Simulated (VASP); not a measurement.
A run of VASP 6.6.1:

Contents of INCAR:

```
PREC     = Accurate       # precision mode
ENCUT    = 520            # plane-wave cutoff, eV
EDIFF    = 1E-6           # SCF threshold, eV
ISMEAR   = 0              # smearing method
SIGMA    = 0.1            # smearing width, eV
LREAL    = F              # projectors in reciprocal space
LASPH    = T              # aspherical terms in the spheres
NELM     = 100            # most SCF steps
ALGO     = Normal         # electronic algorithm
ISIF     = 2              # what is computed and relaxed
LWAVE    = F              # write WAVECAR
LCHARG   = T              # write CHGCAR
GGA      = PE             # functional
LELF     = T              # ELF
LVHAR    = T            
NBANDS   = 36             # bands
```

KPOINTS

```
Automatic mesh
0
Gamma
  6 6 4
```

File POSCAR:

```
Ge
1.0
    3.4931696400      0.0000000000      0.0000000000
    0.0000000000      3.4931696400      0.0000000000
    0.0000000000      0.0000000000      6.5841524400
Ge
4
Direct
    0.0000000000      0.5000000000      0.0000000000
    0.5000000000      0.0000000000      0.5000000000
    0.0000000000      0.0000000000      0.2500000000
    0.0000000000      0.0000000000      0.7500000000
```

Potentials or basis: VASP PAW PBE potentials, release 64 (Ge_d).

Run with:

```console
$ cat potpaw_PBE.64/Ge_d/POTCAR > POTCAR
$ mpirun -np 1 vasp_std > vasp.out
```

Hardware: 1 thread of AMD EPYC 7R13 Processor (Zen 3), with other jobs on the host.

Problem. How long does it take, and how much memory?

Solution. Run time: 91 s on 1 thread of AMD EPYC 7R13 Processor (Zen 3), on a shared host, peak memory 0.18 GiB. Counts: scf iterations 13, k points 30.
